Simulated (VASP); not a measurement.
RhPb, 4 atoms in the cell. It takes space group I4/mmm (No. 139, tetragonal). The conventional cell has a = 3.954 Å, b = 3.954 Å, c = 11.777 Å, α = 90.00°, β = 90.00°, γ = 90.00°. Pb (site symmetry 4mm) has 1 Rh at 2.50 Å and 1 Pb at 2.61 Å as nearest neighbours. Rh (site symmetry 4mm) has 1 Pb at 2.50 Å as nearest neighbours. The cell was built by a generator and needn't be a form met in nature.

- Program: VASP 6.6.1
- Task: single point
- Functional: r2SCAN
- Potentials or basis: VASP PAW PBE potentials, release 64 (Pb_d, Rh_pv)
- Cutoff: 520 eV
- k mesh: 9 × 9 × 9
- Occupations: fermi-dirac, width 0.0295 eV
- Spin: no spin polarisation
- Dipole correction: no
- Further INCAR settings: ALGO = Normal; EDIFF = 1e-06; NBANDS = 37

Potentials or basis: VASP PAW PBE potentials, release 64 (Pb_d, Rh_pv).

Launch:

```sh
$ cat potpaw_PBE.64/Pb_d/POTCAR potpaw_PBE.64/Rh_pv/POTCAR > POTCAR
$ cp INCAR.step1 INCAR
$ mpirun -np 1 vasp_std > vasp.out
$ cp INCAR.step2 INCAR
$ mpirun -np 1 vasp_std > vasp.out
```

Hardware: 1 thread of Intel(R) Xeon(R) 6975P-C (Granite Rapids) (shared host).

Q: Estimate the wall time of this run.

A: Run time: 5 min on 1 thread of Intel(R) Xeon(R) 6975P-C (Granite Rapids), on a shared host, peak memory 0.35 GiB. Counts: scf iterations 9, k points 75.
